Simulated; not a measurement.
# Does the structure type survive?

Theory: DFT r2SCAN, scalar-relativistic, plane waves, PAW. Settings: cutoff 500 eV, Γ-centred meshes no coarser than 0.19 Å⁻¹ for metals and 0.3 Å⁻¹ for insulators (2π included), Gaussian smearing.

Each formula is placed on the named type at a guessed volume, then cell and atoms relax at zero pressure without lowering the symmetry. Keeping the type says nothing about stability against other structures or lower symmetry. Neighbours of an atom are counted within 25 % of the shortest distance of their pair. The atoms listed around a site end at a clear gap in distance instead, so their number can differ.

Run without spin polarisation, though moments may exist and would change the cell: Br.

Q: Does Br keep the dhcp type (P6_3/mmc, No. 194)?

A: No. It keeps the space group, but the neighbours change from Br 12 Br to Br 6 Br, with a = 3.946 Å, c = 8.385 Å. Br on Wyckoff site a (2 atoms of the primitive cell) is coordinated by 6 Br at 3.10 Å; Br on Wyckoff site d (2 atoms of the primitive cell) is coordinated by 6 Br at 3.10 Å.

Q: Br on the alpha-mercury type (R-3m, No. 166): does the type hold?

A: No, it turns into the simple cubic structure, Pm-3m (No. 221), a = 3.078 Å. Br has 6 Br at 3.08 Å.

Q: Br on the alpha-boron type (R-3m, No. 166): does the type hold?

A: No. It keeps the space group, but the neighbours change from Br 6.5 Br to Br 1.5 Br, with a = 7.919 Å, c = 26.055 Å. Br on Wyckoff site h (6 atoms of the primitive cell) is coordinated by 1 Br at 2.32 Å; around Br on Wyckoff site h (6 atoms of the primitive cell) lie 4 Br at 2.88–2.93 Å and 1 Br at 3.17 Å.

Q: Does Br keep the samarium (9R) type (R-3m, No. 166)?

A: No. It keeps the space group, but the neighbours change from Br 12 Br to Br 6 Br, with a = 3.902 Å, c = 19.156 Å. Br on Wyckoff site a (1 atom of the primitive cell) is coordinated by 6 Br at 3.09 Å; Br on Wyckoff site c (2 atoms of the primitive cell) is coordinated by 6 Br at 3.09–3.11 Å.

Cost: 4 timed runs behind this (r2SCAN cell relaxation) needed 75 s to 2.3 min of wall time each, on 1 to 4 threads (processor not recorded). The program was a development build.
